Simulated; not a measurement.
A crystal relaxed with r2SCAN in a PAW code has space group P3m1 (No. 156) and a = 3.250 Å, c = 10.619 Å.

| atom | site | x | y | z |
| --- | --- | --- | --- | --- |
| Al | 1b | 0.3333 | 0.6667 | 0.0220 |
| Al | 1b | 0.3333 | 0.6667 | 0.4783 |
| Al | 1c | 0.6667 | 0.3333 | 0.2500 |
| Xx | 1c | 0.6667 | 0.3333 | 0.7470 |
| N | 1b | 0.3333 | 0.6667 | 0.2003 |
| N | 1b | 0.3333 | 0.6667 | 0.6550 |
| N | 1c | 0.6667 | 0.3333 | 0.4286 |
| N | 1c | 0.6667 | 0.3333 | 0.9689 |

r2SCAN gives an indirect gap of 2.82 eV, from K to Γ; the least direct gap is 2.99 eV at K. With HSE06 the valence top lies at K and the conduction bottom at Γ, 3.45 eV higher; the smallest vertical gap, at K, is 3.70 eV. With PBE the valence top lies at K and the conduction bottom at Γ, 2.38 eV higher; the smallest vertical gap, at K, is 2.63 eV. Meshes: r2SCAN 12×12×4, HSE06 6×6×2, PBE 12×12×4. r2SCAN's ε∞ is 5.4 along x and y, 4.9 along z.

Question: Which element is Xx?
A. Y
B. La
C. Sc
D. Lu

Answer: A. Xx is Y: an ordered 8-atom cell of YAl3N4 on the wurtzite lattice (P3m1). Around Al lie 4 N at 1.89–1.96 Å; around Al lie 4 N at 1.88–1.95 Å; around Al lie 4 N at 1.90–1.95 Å; around Y lie 4 N at 2.12–2.36 Å; around N lie 4 Al at 1.89–1.95 Å; around N lie 1 Al at 1.88 Å and 3 Y at 2.12 Å; around N lie 4 Al at 1.90–1.95 Å; around N lie 3 Al at 1.96 Å and 1 Y at 2.36 Å.

No spin polarisation and no zero-point or thermal motion; the cell was built from a prototype and may be hypothetical.

The meshes of the hybrids are coarse, so their gaps aren't converged to the digits shown.

Time and hardware: 7 timed runs behind this (inputs of 8 atoms) needed 4.7 to 61 s of wall time each (median 18 s), on 4 threads of Intel Xeon Platinum 8488C (Sapphire Rapids). For example: PBE band structure, 4.7 s; r2SCAN single point, 7.4 s; PBE relaxation, 17 s; r2SCAN relaxation, 18 s; HSE06 single point, 40 s. This isn't a like-for-like benchmark. The hosts were shared, and the program was a development build.
